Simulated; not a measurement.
## Calculated with an electronic-structure code: RbGaH$_{4}$, settings compared

The input file (plane waves):

```yaml
crystal:
  lattice:
    - [2.804771, 2.682713, 0.0]
    - [2.804771, -2.682713, 0.0]
    - [0.0, 0.0, -4.085804]
  atoms:
    - { symbol: Rb, position: [0.0, 0.0, 0.0] }
    - { symbol: Ga, position: [0.5, 0.5, 0.5] }
    - { symbol: H, position: [0.501, 0.259, 0.673] }
    - { symbol: H, position: [0.499, 0.741, 0.673] }
    - { symbol: H, position: [0.259, 0.501, 0.327] }
    - { symbol: H, position: [0.741, 0.499, 0.327] }
  symmetry: { tolerance: 0.0003 }
kpoints:
  mp_grid: { grid: [5, 5, 5], shift: [0, 0, 0] }
magnetization:
  spin_polarized: false
scf:
  occupations: { method: fermi_dirac, width: 0.112 }
hamiltonian:
  pseudopotentials: { kind: paw }
  xc: pbe
basis:
  ecutwfc: 420
output:
  forces: true
  stress: true
  eigenvalues: true
relax:
  max_steps: 40
  cell: {}
```

Launch command:

```bash
dft run input.yaml --threads 1 --pin off --max-ram 2560MiB --backend cpu --events-out ev --progress --plain --runs-dir out
```

Origin of the cell: a known structure type with other elements, at an estimated volume, so it need not be a known compound.

Output of this run (shortened):

```
Pseudopotentials: kind: paw
Pseudopotential: Rb, paw, valence charge 9, recommended cutoff 420 eV (normal), Rb.paw
Pseudopotential: Ga, paw, valence charge 13, recommended cutoff 420 eV (normal), Ga.paw
Pseudopotential: H, paw, valence charge 1, recommended cutoff 420 eV (normal), H.paw
Functional definition: PBE
  exchange = pbe_x(kappa = kappa, mu = beta*pi^2/3)
  correlation = pbe_c(beta = beta)
Crystal: 6 atoms, lattice volume = 61.486 Å³
Basis set: ecut = 420 eV, 1217 PW (Γ), exchange–correlation on 54×54×60 points (8 copies of the dense FFT grid, shifted against one another)
Bands: 19, of which v1, the nominal top of the filled ones, is band 13 counted from 1 (12 counted from 0)
Symmetry: 4 space group operations
Space group: C222 (ITA 21), of the structure as read, at distance tolerance 1.2e-3 Å
[… 7 lines left out …]
Initial density: superposition of atomic densities (neutral atoms: chi_scale 0, normalization atom), corrected by the library's trained network
Functional: x = pbe(κ = 0.804, μ = 0.219515), c = pbe(β = 0.066725)
SCF iter   1: F=—  HF=-7105.275403 eV  Δρ=8.42e-3  dr2=6.66e-2
SCF iter   2: F=—  HF=-7105.261284 eV  Δρ=4.08e-3  dr2=1.35e-2  defer=17
SCF iter   3: F=—  HF=-7105.259924 eV  Δρ=2.27e-3  dr2=2.83e-3  defer=17
SCF iter   4: F=—  HF=-7105.258238 eV  Δρ=5.56e-4  dr2=1.67e-4  defer=17
SCF iter   5: F=—  HF=-7105.258387 eV  Δρ=1.06e-4  dr2=1.13e-5  defer=17
SCF iter   6: F=—  HF=-7105.258384 eV  Δρ=3.16e-5  dr2=9.27e-7  defer=17
SCF iter   7: F=-7105.258384 eV  HF=-7105.258384 eV  Δρ=7.33e-6  dr2=2.61e-8
relax step   1: F+E_penalty+E_count = -7105.258384 eV  Δ(F+E_penalty+E_count) = +0.000e0 eV  max|allowed force component| = 7.886e0 eV/Å  Δτ_max = 0.0000 Å  P = +67.651 GPa  Ω = 61.486 Å³  (7 […]
relax step   2: F+E_penalty+E_count = -7111.455536 eV  Δ(F+E_penalty+E_count) = -6.197e0 eV  max|allowed force component| = 3.005e0 eV/Å  Δτ_max = 0.1072 Å  P = +30.898 GPa  Ω = 69.578 Å³  en […]
relax step   3: F+E_penalty+E_count = -7113.416514 eV  Δ(F+E_penalty+E_count) = -1.961e0 eV  max|allowed force component| = 1.297e0 eV/Å  Δτ_max = 0.0501 Å  P = +15.116 GPa  Ω = 78.189 Å³  en […]
relax step   4: F+E_penalty+E_count = -7114.178905 eV  Δ(F+E_penalty+E_count) = -7.624e-1 eV  max|allowed force component| = 4.373e-1 eV/Å  Δτ_max = 0.0324 Å  P = +6.328 GPa  Ω = 86.586 Å³  e […]
relax step   5: F+E_penalty+E_count = -7114.387218 eV  Δ(F+E_penalty+E_count) = -2.083e-1 eV  max|allowed force component| = 1.422e-1 eV/Å  Δτ_max = 0.0221 Å  P = +1.523 GPa  Ω = 95.051 Å³  e […]
[… 4 lines left out …]
relax step  10: F+E_penalty+E_count = -7114.651370 eV  Δ(F+E_penalty+E_count) = -4.367e-3 eV  max|allowed force component| = 4.929e-2 eV/Å  Δτ_max = 0.0238 Å  P = +0.052 GPa  Ω = 113.610 Å³ […]
relax step  11: F+E_penalty+E_count = -7114.658600 eV  Δ(F+E_penalty+E_count) = -7.230e-3 eV  max|allowed force component| = 1.366e-2 eV/Å  Δτ_max = 0.0140 Å  P = +0.065 GPa  Ω = 111.936 Å³ […]
relax step  12: F+E_penalty+E_count = -7114.659137 eV  Δ(F+E_penalty+E_count) = -5.374e-4 eV  max|allowed force component| = 3.564e-3 eV/Å  Δτ_max = 0.0028 Å  P = +0.020 GPa  Ω = 112.101 Å³ […]
relax step  13: F+E_penalty+E_count = -7114.659020 eV  Δ(F+E_penalty+E_count) = +1.176e-4 eV  max|allowed force component| = 2.943e-3 eV/Å  Δτ_max = 0.0042 Å  P = +0.000 GPa  Ω = 112.561 Å³ […]
relax step  14: F+E_penalty+E_count = -7114.669981 eV  Δ(F+E_penalty+E_count) = -1.096e-2 eV  max|allowed force component| = 4.118e-3 eV/Å  Δτ_max = 0.0000 Å  P = -0.012 GPa  Ω = 112.561 Å³  stress off target by 3.12e-2 GPa […]
SCF 14 converged in 7 iterations: F = -7114.669981 eV  dr2 = 3.14e-11
basis re-selected at this cell: Δ(F+E_penalty+E_count) = -1.096e-2 eV, ΔP = -0.012 GPa vs the last step (what re-selecting the basis moved, of the pressure what is left beyond the Pulay corre […]
SCF converged after 7 iterations
Free energy (F): -7114.669981 eV
Harris-Foulkes:  -7114.669981 eV  (|F-HF|=9.95e-10)
Internal energy: -7114.669981 eV  (E = F + TS)
E sigma→0 (E₀):  -7114.669981 eV
Fermi energy:    2.478070 eV
--- Per-component energies (eV) ---
  E_band       = -237.133543
  E_kinetic    = 361.258113
  E_local      = -3240.667560  (includes V_loc(G=0)·N_el)
  E_nonlocal   = 602.334753
  E_hartree    = 1364.665565
  E_xc         = -235.474264
  E_vxc        = -240.998097  (∫ρ·V_xc dr)
  E_paw        = -4607.526603  (= ΣΔE_a)
  E_vpaw       = -448.387121  (= ΣTr[D̂ρ^β])
  E_aug_tail   = -0.004826  (compensation charges beyond the density's cutoff)
  E_ewald      = -1359.255159
  E_smearing   = -0.000000  (= −TS)
  Σ components = -7114.669981   (vs F -7114.669981, Δ=0.00e0)
--- Forces (eV/Å), atoms counted from 1 ---
  atom   1  Rb     0.000000     0.000000     0.000000
  atom   2  Ga     0.000000     0.000000     0.000000
  atom   3  H      0.003290    -0.003754     0.004118
  atom   4  H     -0.003290     0.003754     0.004118
  atom   5  H      0.003290     0.003754    -0.004118
  atom   6  H     -0.003290    -0.003754    -0.004118
  max |Σ_I F_I| component: 8.67e-19 eV/Å
--- Stress (GPa, compression-positive) ---
       -0.015628       0.000000       0.000000
        0.000000       0.011280       0.000000
        0.000000       0.000000      -0.031193
  P = ⅓ Tr σ = -0.0118 GPa (-0.118 kbar)
--- Relaxed structure (12 steps of the walk, 12 accepted, 2 SCFs on fresh bases) ---
  F+E_penalty+E_count = -7114.669981 eV   max|allowed force component| = 4.118e-3 eV/Å   (the final SCF, on the basis selected at the relaxed cell)
  cell:  # Å, volume = 112.5614 Å³
    - [3.527120, 3.462056, 0.0]
    - [3.527120, -3.462056, 0.0]
    - [0.0, 0.0, -4.608983]
  atoms:
    - { symbol: Rb, position: [-4.712e-19, 1.619e-19, 3.538e-19] }
    - { symbol: Ga, position: [0.5, 0.5, 0.5] }
    - { symbol: H, position: [0.502252, 0.237042, 0.701913] }
    - { symbol: H, position: [0.497748, 0.762958, 0.701913] }
    - { symbol: H, position: [0.237042, 0.502252, 0.298087] }
    - { symbol: H, position: [0.762958, 0.497748, 0.298087] }
```

The same input was run again with these changes:

1. `scf.occupations.method` fermi_dirac → cold; `scf.occupations.width` 0.112 → 0.025; `basis.ecutwfc` 420 → "18.4 Ry"
2. `scf.mixing.preconditioner` default → kerker_dos; `scf.lower_state_search` default → "off"; `scf.n_extra_bands` default → 16
3. `hamiltonian.dispersion` default → d3bj
4. `magnetization.spin_polarized` false → "yes please"; `scf.max_iter` default → 80; typed moments: none

```json
{"run": "base", "end": "converged", "SCF iterations": "88", "volume (Å³/atom)": "18.76", "max force component (eV/Å)": "0.004", "gap on mesh (eV)": "4.17", "moment (μB)": "–", "ΔE(σ→0) (meV/atom)": "0"}
{"run": "1", "end": "relaxation steps ran out", "SCF iterations": "251", "volume (Å³/atom)": "–", "max force component (eV/Å)": "–", "gap on mesh (eV)": "–", "moment (μB)": "–", "ΔE(σ→0) (meV/atom)": "–"}
{"run": "2", "end": "converged", "SCF iterations": "102", "volume (Å³/atom)": "18.80", "max force component (eV/Å)": "0.001", "gap on mesh (eV)": "4.17", "moment (μB)": "–", "ΔE(σ→0) (meV/atom)": "0.00"}
{"run": "3", "end": "converged", "SCF iterations": "102", "volume (Å³/atom)": "17.33", "max force component (eV/Å)": "0.001", "gap on mesh (eV)": "4.02", "moment (μB)": "–", "ΔE(σ→0) (meV/atom)": "–"}
{"run": "4", "end": "input refused", "SCF iterations": "0", "volume (Å³/atom)": "–", "max force component (eV/Å)": "–", "gap on mesh (eV)": "–", "moment (μB)": "–", "ΔE(σ→0) (meV/atom)": "–"}
```

Energies are compared only where functional, datasets, charge and starting cell are the same.

Caveats of the base run: no dispersion correction, so spacings can come out too large where layers or molecules are weakly bound; the given cell is far from equilibrium, with atoms too close or a volume far off; the relaxation held the start's symmetry, so the end may be a saddle point.

The base run ran for 43 s of wall time on 1 CPU thread(s) of a shared host, from the program's own first density.
